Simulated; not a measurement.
Below is a relaxed structure of ScAl3N4. The cell was found from a proposed guess, not taken from experiment.

These are results of DFT PBE, scalar-relativistic, plane waves, PAW, not measurements. Cutoff 420 eV, Γ-centred mesh, Gaussian smearing, no spin polarisation.

```
CELL_PARAMETERS angstrom
6.48315 0.00000 0.00000
0.00000 5.60991 0.00000
0.00000 0.00000 5.06468
ATOMIC_POSITIONS crystal
Sc 0.00000 0.83657 0.99082
Sc 0.50000 0.16343 0.49082
Al 0.00000 0.17878 0.50489
Al 0.50000 0.82122 0.00489
Al 0.25029 0.33778 0.00451
Al 0.75029 0.66222 0.50451
Al 0.24971 0.66222 0.50451
Al 0.74971 0.33778 0.00451
N 0.00000 0.19564 0.88131
N 0.00000 0.84138 0.41865
N 0.23413 0.34399 0.38015
N 0.76587 0.34399 0.38015
N 0.50000 0.80436 0.38131
N 0.50000 0.15862 0.91865
N 0.73413 0.65601 0.88015
N 0.26587 0.65601 0.88015
```

The zero of energy is the elements' standard structures at the same level (N₂ as a molecule); no fitted shifts are applied.

Question: What space group does it have?

Answer: Pmn2_1 (No. 31), with Sc and Al ordered on wurtzite sites. Conventional cell: a = 6.483 Å, b = 5.610 Å, c = 5.065 Å. Sc has 4 N at 2.08–2.17 Å, 1 N at 2.90 Å and 12 Al at 3.11–3.25 Å; Al on a site of symmetry m has 4 N at 1.89–1.94 Å, 4 Sc at 3.12–3.24 Å, 8 Al at 3.14–3.32 Å and 1 N at 3.16 Å; around Al on a site of symmetry 1 lie 4 N at 1.90–1.95 Å, 4 Sc at 3.11–3.25 Å, 7 Al at 3.12–3.25 Å and 1 N at 3.16 Å; around N on a site of symmetry m lie 3 Al at 1.91 Å and 1 Sc at 2.09 Å; 2 more sites not described.

Question: How far does it lie from the elements in energy?

Answer: −1.400 eV/atom. Whether it is stable depends on the other phases of the system, which aren't compared here.

Question: Is it a metal?

Answer: No, the gap on the 4×4×6 mesh is 3.68 eV.

The last run used a 4×4×6 mesh (in the run's order of axes) for its 16-atom cell and Gaussian smearing of 0.02 eV. Kohn–Sham gaps at this level usually fall short of measured ones. A later test with randomly moved atoms came back to the same energy, though modes that don't fit the test's cell weren't probed.

Run times: of two of the runs behind this (PBE cell relaxation; inputs of 16 atoms), the shorter took 25 s of wall time and the longer 71 s, on one thread of Intel Xeon 6975P-C (Granite Rapids). Launch command: `dft run input.yaml --threads 1 --pin off --max-ram 2560MiB --backend cpu --events-out ev --progress --plain --runs-dir out`. The hosts were shared with other jobs. The program was a development build.
